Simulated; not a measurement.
Al2P3: relaxation step by step

The guess for Al2P3 was made by a generator: ordered sheet modelled on a layer of BeAs, with P on the As sites and Al on the Be sites (ordering 1 of 3 Al left empty). The dimensions are guesses.

Only a and b repeat, and vacuum parts the sheet from its images along c.

```yaml
crystal:
  periodic: [true, true, false]
  lattice:
    - [6.07647, -3.50825, 0.00000]
    - [0.00000, 7.01650, 0.00000]
    - [0.00000, 0.00000, 14.00000]
  atoms:
    - { symbol: Al, position: [0.33333, 0.33333, 0.50000] }
    - { symbol: Al, position: [0.66667, 0.00000, 0.50000] }
    - { symbol: P, position: [0.00000, 0.00000, 0.50000] }
    - { symbol: P, position: [0.66667, 0.33333, 0.50000] }
    - { symbol: P, position: [0.33333, 0.66667, 0.50000] }
```

The calculation used an electronic-structure code, DFT PBE, scalar-relativistic, plane waves, PAW. Cutoff 420 eV, Gaussian smearing, Γ-centred meshes. In-plane cell and atoms relax first on a coarse mesh and then on a finer one. In metals the finer mesh still leaves noise of several meV/atom or more. The steps can't lower the symmetry of their start. No spin polarisation.

Steps on the 3×3×1 mesh (5 atoms, 9 steps). The free energy counts from the last step; the plane-wave basis is renewed at times, which shifts energy and pressure.

```csv
step,ΔF (meV/atom),largest force component (eV/Å)
1,317.6,0.098
2,263.8,0.237
3,186.3,0.447
4,67.5,0.570
5,6.1,0.335
6,9.1,0.282
7,0.3,0.045
8,-0.3,0.001
9,0.0,0.001
```

The relaxed structure, after a last relaxation on the converged mesh:

```cif
data_structure
_symmetry_space_group_name_H-M 'P 1'
_symmetry_Int_Tables_number 1
_cell_length_a 6.0036
_cell_length_b 6.0036
_cell_length_c 23.8000
_cell_angle_alpha 90.000
_cell_angle_beta 90.000
_cell_angle_gamma 120.000
_cell_volume 742.89
loop_
_atom_site_label
_atom_site_type_symbol
_atom_site_fract_x
_atom_site_fract_y
_atom_site_fract_z
_atom_site_occupancy
Al1 Al 0.33333 0.33333 0.29412 1
Al2 Al 0.66667 0.00000 0.29412 1
P1 P 0.00000 0.90598 0.29412 1
P2 P 0.76069 0.42736 0.29412 1
P3 P 0.23931 0.66667 0.29412 1
```

The symmetry stays p-62m (No. 79). The area per atom shrinks by 26.8 %, from 8.5 to 6.2 Å². The shortest distance stays 2.34 Å (Al–P). The energy falls by about 0.34 eV/atom (the start's value is from the coarse mesh). The program sets the height of the box itself, so the height of the cell differs between start and end. Al at height 0.00 Å has 3 P at 2.34 Å; P at height 0.00 Å has 2 Al at 2.34 Å and 2 P at 2.49 Å.

* Area per atom: 6.24 Å²
* Thickness between the outermost nuclei: 0.00 Å
* Formation energy: +0.52 eV/atom
* Gap on the 6×6×1 mesh of the 5-atom cell: 0 eV (a metal)

Energies over the elements count from the elements' standard structures at the same level, with no fitted energy shifts. The references include black phosphorus.

The last run used Gaussian smearing of 0.10 eV. An odd number of electrons in the primitive cell allows no gap without spin; a larger cell or a magnetic state could open one. The cell is a metal run without spin; a magnetic state may lie lower. The reference form of P is held partly by dispersion forces, which this level lacks. Symmetry constrained the relaxation, so the result can be a saddle point. In all, the 3 runs took 110 s on 1 thread of Arm Neoverse V2 (shared host).
